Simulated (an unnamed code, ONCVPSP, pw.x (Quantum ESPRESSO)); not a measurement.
Equation-of-state test of one ONCV potential (gallium)

ONCVPSP 4.0.1.1 (patched build) input, shortened (lines: element, Z, core and valence counts, functional; n l f; lmax; l rc ep ncon nbas qcut; lloc lpopt rc5 dvloc0; l nproj debl; icmod fcfact rcfact), PBE, scalar-relativistic:

```
  Ga 31.00    6    2        4      upf
    1    0    2.00
    2    0    2.00
    2    1    6.00
    3    0    2.00
    3    1    6.00
    3    2   10.00
    4    0    2.00
    4    1    1.00
    2
    0    1.95    0.00    3    7    3.80
    1    1.95    0.00    4    7    4.60
    2    2.45    0.38    4    8    3.50
    1    5    1.95    0.00
    0    3    2.20
    1    0    2.90
    2    2    4.00
    2    0.75    1.15
```

Crystal test: bcc Ga in pw.x 7.5, no spin, 14³ k-points, Fermi–Dirac smearing 0.01 Ry, cutoffs 50/200 Ry. The reference is all-electron LAPW (unnamed code) with the same functional, mesh and smearing; V0 and B0 come from Birch–Murnaghan fits to the pressures at five volumes. Errors are pseudo minus all-electron; Δ is the rms difference of the E(V) curves that follow from these fits, minima aligned, over ±6 % about the mean V0. Mesh and smearing are coarse, so the numbers serve the comparison and aren't converged zero-temperature values; the lattice is a test structure that the element need not adopt.

All-electron: a0 = 3.373 Å (V0 = 19.18 Å³/atom), B0 = 46.6 GPa.

Task: How far does the potential miss the all-electron equation of state?

Result: mean pressure error (GPa): -3.24. The pressure does not cross zero within the volumes sampled, so no fit is given. This is a poor potential for the solid.

| V (Å³/atom) | P all-electron (GPa) | P pseudo (GPa) |
| --- | --- | --- |
| 18.452 | 2.00 | -1.80 |
| 18.937 | 0.61 | -2.88 |
| 19.423 | -0.57 | -3.78 |
| 19.909 | -1.57 | -4.54 |
| 20.394 | -2.44 | -5.17 |

Task: At the middle volume, how do free energy and pressure move when the wave cutoff is lowered (ecutrho kept at four times it)?

Result:

```csv
cutoff (Ry),shift of F (meV/atom),shift of P (GPa)
22,+7.3,-0.02
30,+3.3,+0.03
40,+1.5,-0.05
```

The run at the middle volume (104 k-points, 6 iterations) took about 9.7 s on one core of a shared host (Neoverse-N1, 64 threads, 124 GiB, load 52).
